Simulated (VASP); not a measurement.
Wanted: the native input for a VASP 6.6.1 run.

| Property | Result |
| --- | --- |
| Task | single point |
| Functional | r2SCAN |
| Potentials or basis | VASP PAW PBE potentials, release 64 (Sc_sv, La, N) |
| Cutoff | 520 eV |
| k mesh | 12 × 12 × 4 |
| Occupations | gaussian, width 0.01 eV |
| Spin | no spin polarisation |
| Dipole correction | no |
| Further INCAR settings | ALGO = Normal; EDIFF = 1e-06; NBANDS = 24 |

The system is LaScN2.

```
Sc La N
1.0
     3.86723    0.00000    0.00000
    -1.93362    3.34912    0.00000
     0.00000    0.00000    5.79049
Sc La N
1 1 2
Direct
  0.33333 0.66667 0.99799
  0.66667 0.33333 0.47531
  0.33333 0.66667 0.35224
  0.66667 0.33333 0.92446
```

The cell was built by a generator and needn't be a form met in nature.

The cell isn't the ideal one: hydrostatic strain +1.2%.

One way to write it, as run:

POSCAR

```
LaScN2
1.0
    3.8672300446      0.0000000000      0.0000000000
   -1.9336150223      3.3491194609      0.0000000000
    0.0000000000      0.0000000000      5.7904904850
Sc La N
1 1 2
Direct
    0.3333333333      0.6666666667     -0.0020135552
    0.6666666667      0.3333333333      0.4753090072
    0.3333333333      0.6666666667      0.3522406331
    0.6666666667      0.3333333333      0.9244639149
```

INCAR.step1

```
SYSTEM = LaScN2
  ALGO = Normal
  EDIFF = 1E-4
  ENCUT = 520
  GGA = PE
  ISMEAR = 0
  LASPH = .True.
  LCHARG = .False.
  LREAL = .False.
  LWAVE = .True.
  NBANDS = 24
  NELM = 100
  PREC = Accurate
  SIGMA = 0.01
```

INCAR.step2

```
SYSTEM = LaScN2
  ALGO = Normal
  EDIFF = 1E-6
  ENCUT = 520
  ISIF = 2
  ISMEAR = 0
  ISTART = 1
  LASPH = .True.
  LCHARG = .True.
  LELF = .True.
  LMIXTAU = .True.
  LREAL = .False.
  LVHAR = .True.
  LWAVE = .False.
  METAGGA = R2SCAN
  NBANDS = 24
  NELM = 100
  PREC = Accurate
  SIGMA = 0.01
```

KPOINTS

```
k-points
0
Gamma
  12 12 4
  0 0 0
```

Potentials or basis: VASP PAW PBE potentials, release 64 (Sc_sv, La, N).

The run is started by

```sh
$ cat potpaw_PBE.64/Sc_sv/POTCAR potpaw_PBE.64/La/POTCAR potpaw_PBE.64/N/POTCAR > POTCAR
$ cp INCAR.step1 INCAR
$ mpirun -np 1 vasp_std > vasp.out
$ cp INCAR.step2 INCAR
$ mpirun -np 1 vasp_std > vasp.out
```

Results of the run:

The pressure is -3.6 GPa and the largest force is 0.114 eV/Å. The band gap on the k mesh is 2.29 eV, indirect (least direct gap 2.61 eV).

Caveat: the PAW data sets were made with another functional, which shifts forces and pressure a little; spin-orbit coupling is left out, which moves the levels of the heavy elements.

Wall time 6.6 min on 1 thread of Intel(R) Xeon(R) Platinum 8559C (Emerald Rapids), on a shared host, peak memory 0.32 GiB.
